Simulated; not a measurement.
ScH3: phonon entropy against temperature

Harmonic vibrational free energy, entropy and heat capacity at constant volume, per atom, from the force constants of a q mesh, imaginary modes left out; plane waves with PAW datasets, Gamma-centred k mesh. The results are calculated, by an electronic-structure code.

Structure of every row (space group P6_3/m, No. 176):
```
cell vectors (Å)
   5.1407     0.0000     0.0000
  -2.5703     4.4520     0.0000
   0.0000     0.0000     3.1920
atoms (fractions of the cell vectors)
Sc  0.33333  0.66667  0.75000
Sc  0.66667  0.33333  0.25000
H   0.68248  0.09199  0.75000
H   0.40951  0.31752  0.75000
H   0.31752  0.90801  0.25000
H   0.59049  0.68248  0.25000
H   0.90801  0.59049  0.75000
H   0.09199  0.40951  0.25000
```

Settings of every row: functional PBE; dispersion none; spin none; wave cutoff 420 eV; k mesh 6x6x8; occupations fixed; smearing width 0 eV; pressure 0 GPa; phonon method linear response; q mesh 2x2x2.

Limits: coarse q mesh; phonon interpolation lacks quadrupole term; the cell comes from a prototype or a list of computed structures and needn't be the stable phase.

```csv
row,temperature (K),phonon entropy (kB/atom),phonon free energy (meV/atom),phonon heat capacity (kB/atom)
1,200,0.551,151.3,0.719
2,300,0.916,145,1.123
3,400,1.296,135.4,1.528
4,500,1.674,122.6,1.859
5,600,?,?,?
6,700,2.376,87.6,2.293
7,800,2.692,65.7,2.43
8,900,2.984,41.3,2.533
9,1000,3.255,14.4,2.611
```

Question: what phonon entropy should row 5 give?

Worked fit of phonon entropy. Entropy rises as the heat capacity times the change of ln T, so take t = ln(T / 300 K). The shown rows have t = -0.4055, 0, 0.2877, 0.5108, 0.8473, 0.9808, 1.0986, 1.204. Least squares give phonon entropy = 0.9135 + 1.16246 × t + 0.65579 × t² kB/atom; a straight line predicts inner rows, each left out in turn, worse (root mean square 0.15 against 0.0071 kB/atom). The rows lie off it by 0.001, 0.003, -0.006, -0.004, 0.007, 0.008, 0.002, -0.009 (root mean square 0.0057 kB/atom). The slope at t = 0, 1.16 kB/atom, estimates the heat capacity at 300 K. The withheld row has t = 0.6931, so the fit gives 0.9135 + 1.16246 × (0.6931) + 0.65579 × (0.6931)² = 2.034 kB/atom.

The calculation gave 2.037 kB/atom. The fit lies 0.003 kB/atom (0.11 % of the column's range) below it; its largest miss of a shown row is 0.009 kB/atom.

The other values of row 5: phonon free energy 106.6 meV/atom; phonon heat capacity 2.109 kB/atom.

The PBE phonon run behind this needed 8.2 min of wall time on one thread of Arm Neoverse V2, with a peak memory of 1.1 GiB. The command was `dft run input.yaml --threads 1 --pin off --max-ram 2048MiB --backend cpu --events-out ev --progress --plain --runs-dir out`. The host was shared, and the program was a development build.
